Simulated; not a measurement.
Theory: DFT PBE, scalar-relativistic, plane waves, PAW. All cells share a 420 eV cutoff and Γ-centred k meshes spaced at most about 0.3 Å⁻¹ (about 0.25 or finer for metals, 2π included). No spin polarisation.

All energies are static (0 K, no zero-point motion).

Compare these two cells of SrTa2O2, each relaxed at this level.

A.

```yaml
crystal:
  lattice:
    - [-1.85933, 1.85933, 6.04686]
    - [1.85933, -1.85933, 6.04686]
    - [1.85933, 1.85933, -6.04686]
  atoms:
    - { symbol: Sr, position: [0.00000, 0.00000, 0.00000] }
    - { symbol: Ta, position: [0.25000, 0.75000, 0.50000] }
    - { symbol: Ta, position: [0.75000, 0.25000, 0.50000] }
    - { symbol: O, position: [0.62992, 0.62992, 0.00000] }
    - { symbol: O, position: [0.37007, 0.37007, 0.00000] }
```

B.

```yaml
crystal:
  lattice:
    - [2.83103, 1.63449, 4.53853]
    - [-2.83103, 1.63449, 4.53853]
    - [0.00000, -3.26899, 4.53853]
  atoms:
    - { symbol: Sr, position: [0.50000, 0.50000, 0.50000] }
    - { symbol: Ta, position: [0.18925, 0.18925, 0.18925] }
    - { symbol: Ta, position: [0.81075, 0.81075, 0.81075] }
    - { symbol: O, position: [0.31725, 0.31725, 0.31725] }
    - { symbol: O, position: [0.68275, 0.68275, 0.68275] }
```

**Question.** Which is lower in energy, and by how much?

**Answer.** A is lower, by 297 meV/atom. A has space group I4/mmm (No. 139), 16.7 Å³/atom and no gap on its mesh; B has space group R-3m (No. 166), 25.2 Å³/atom and no gap. Counting O atoms around Sr and Ta (those within 1.25 times the shortest such distance or 1.15 times the sum of covalent radii), A has Sr 8, Ta 4 and B has Sr 2, Ta 1. The denser one is the lower, and pressure would at first widen the difference. In A, Sr has 8 O at 3.06 Å and 8 Ta at 3.55 Å; around Ta lie 4 O at 2.36 Å, 4 Ta at 2.63 Å and 4 Sr at 3.55 Å; O is surrounded by 4 Ta at 2.36 Å and 4 Sr at 3.06 Å. In B, Sr has 2 O at 2.49 Å and 6 Ta at 3.28 Å; around Ta lie 1 O at 1.74 Å and 3 Sr at 3.28 Å; O has 1 Ta at 1.74 Å and 1 Sr at 2.49 Å. Both come from invented guesses. The lowest form computed isn't among them: it has space group P6/mmm (No. 191), 17.5 Å³/atom and lies 0.52 eV/atom below the best shown.

Spin–orbit coupling, which can matter for Ta, is left out. Cells relaxed within their symmetry can be saddle points. Some structure types and database cells were kept out of the candidates from the start, so a known form may be missing.
